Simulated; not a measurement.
YN built on the zincblende prototype, relaxed with r2SCAN: space group F-43m (No. 216), cubic; a = 5.267 Å in the conventional setting, 18.27 Å³ an atom. Y is surrounded by 4 N at 2.28 Å; N is surrounded by 4 Y at 2.28 Å. One-shot G0W0@PBE in a PAW code on a 4×4×4 mesh (contour deformation, no spin-orbit coupling), from a PBE gap of 2.078 eV over the mesh points (the G0W0 gap is indirect on the mesh); the number N of bands summed and the screening cutoff rise together. These are computed values for a spin-unpolarised cell that may be hypothetical; none is a measurement.

```
  N  cutoff (eV)  1000/N  G0W0 gap (eV)
 67           80  14.925          2.356
145          140   6.897          2.567
```

Q: Lay a straight line in 1000/N through these rows.

A: The slope is -0.0263 eV per unit of 1000/N and the intercept 2.748 eV.

Q: Predict the gap at N = 260 (210 eV).

A: 2.748 + (-0.0263) × 3.846 = 2.647 eV; the run gives 2.662 eV, +0.015 eV from the line.

Q: With that run's result added, what limit do the last two rows suggest?

A: Their slope is (2.662 − 2.567)/(3.846 − 6.897) = -0.0311, which meets 1/N = 0 at 2.78 eV, against 2.748 eV from the first line. The slope steepens, so 1/N isn't yet asymptotic and the true limit probably lies higher still; the k mesh isn't extrapolated.

Time and hardware: 3 timed runs behind this (inputs of 2 atoms) took 5 to 40 s of wall time each, on 2 threads of Intel Xeon Platinum 8488C (Sapphire Rapids). Launch command: `dft run input.yaml --threads 2 --pin off --max-ram 3686MiB --backend cpu --events-out ev --progress --plain --runs-dir out`. The hosts were shared, so the times are rough. The program was a development build.
